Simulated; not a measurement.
This SiSn2 structure is the end of a relaxation. The cell was found from a structure generator's guess, not taken from experiment.

These are results of DFT PBE, scalar-relativistic, plane waves, PAW, not measurements. Cutoff 420 eV, Γ-centred mesh, Gaussian smearing, no spin polarisation.

```cif
data_structure
_symmetry_space_group_name_H-M 'P 1'
_symmetry_Int_Tables_number 1
_cell_length_a 6.3434
_cell_length_b 6.3002
_cell_length_c 3.5165
_cell_angle_alpha 74.529
_cell_angle_beta 73.176
_cell_angle_gamma 32.295
_cell_volume 71.80
loop_
_atom_site_label
_atom_site_type_symbol
_atom_site_fract_x
_atom_site_fract_y
_atom_site_fract_z
_atom_site_occupancy
Si1 Si 0.00000 0.00000 0.00000 1
Sn1 Sn 0.35827 0.35827 0.64173 1
Sn2 Sn 0.64173 0.64173 0.35827 1
```

The zero of energy is the elements' standard structures at the same level; no fitted shifts are applied. The references include grey tin.

(1) What space group does it have?

(2) How far does it lie from the elements in energy?

(3) Is it a metal?

Results:

(1) Fmmm (No. 69). Conventional cell: a = 4.862 Å, b = 5.082 Å, c = 11.625 Å. Si has 8 Sn at 2.94–3.03 Å and 4 Si at 3.52 Å; Sn is surrounded by 4 Si at 2.94–3.03 Å, 1 Sn at 3.30 Å and 8 Sn at 3.50–3.58 Å.

(2) +0.30 eV/atom. A positive value: parting into the elements would lower its energy.

(3) Yes, bands cross the Fermi level on the 14×14×14 mesh.

The last run used a 14×14×14 mesh for its 3-atom cell and Gaussian smearing of 0.10 eV. Symmetry constrained the relaxation, so the result can be a saddle point. Another cell of SiSn2 relaxed alike, in P-3m1, lies 106 meV/atom lower, so this cell isn't the stable form at this level.

Wall-clock times, where recorded: PBE single point (3 atoms), 10 s; PBE cell relaxation (3 runs, 3 to 6 atoms), 78 s to 11 min each. They ran on one thread of Intel Xeon at 2.5 GHz (Skylake/Cascade Lake). Launch command: `dft run input.yaml --threads 1 --pin off --max-ram 2560MiB --backend cpu --events-out ev --progress --plain --runs-dir out`. Each time covers all that its run computed. The hosts were shared with other jobs. The program was a development build.
